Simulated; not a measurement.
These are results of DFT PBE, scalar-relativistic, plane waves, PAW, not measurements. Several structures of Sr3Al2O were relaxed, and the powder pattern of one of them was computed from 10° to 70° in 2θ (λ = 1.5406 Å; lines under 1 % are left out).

Cu Kα1 powder pattern (kinematic, no thermal factors).
| 2θ (°) | relative intensity |
| --- | --- |
| 23.93 | 85 |
| 25.32 | 11 |
| 32.65 | 100 |
| 35.49 | 93 |
| 38.39 | 7 |
| 43.26 | 18 |
| 43.79 | 4 |
| 44.10 | 14 |
| 48.99 | 31 |
| 52.01 | 1 |
| 53.27 | 16 |
| 56.38 | 20 |
| 57.14 | 16 |
| 57.58 | 2 |
| 61.93 | 30 |
| 63.72 | 16 |
| 64.54 | 4 |
| 68.41 | 11 |
| 69.49 | 2 |
| 69.72 | 3 |

**Question.** Which structure gives it?
A.

```
Sr Al O
1.0
     5.05525    0.00000    0.00000
    -2.52762    4.37797    0.00000
     0.00000    0.00000    7.02810
Sr Al O
3 2 1
Direct
  0.66667 0.33333 0.12350
  0.33333 0.66667 0.87650
  0.00000 0.00000 0.50000
  0.66667 0.33333 0.60027
  0.33333 0.66667 0.39973
  0.00000 0.00000 0.00000
```

B.

```
Sr Al O
1.0
     5.39170    0.00000    0.00000
    -2.69585    4.66935    0.00000
     0.00000    0.00000   10.54613
Sr Al O
3 2 1
Direct
  0.00000 0.00000 0.20101
  0.00000 0.00000 0.79899
  0.33333 0.66667 0.50000
  0.66667 0.33333 0.61792
  0.66667 0.33333 0.38208
  0.00000 0.00000 0.00000
```

C.

```
Sr Al O
1.0
     3.60990    2.08418    3.62703
    -3.60990    2.08418    3.62703
     0.00000   -4.16836    3.62703
Sr Al O
3 2 1
Cartesian
  -1.8050 -1.0421 3.6270
  0.0000 2.0842 3.6270
  1.8050 -1.0421 3.6270
  0.0000 0.0000 1.1947
  0.0000 0.0000 9.6864
  0.0000 0.0000 5.4406
```

**Answer.** A. Its strongest line, at 2θ = 32.65°, has d = λ/(2 sin θ) = 2.740 Å and is the (1 0 2) reflection of the conventional P-3m1 cell with a = 5.055 Å, c = 7.028 Å. The others have their strongest lines at 25.5° (B); 29.7° (C).

The cells needn't be stable.
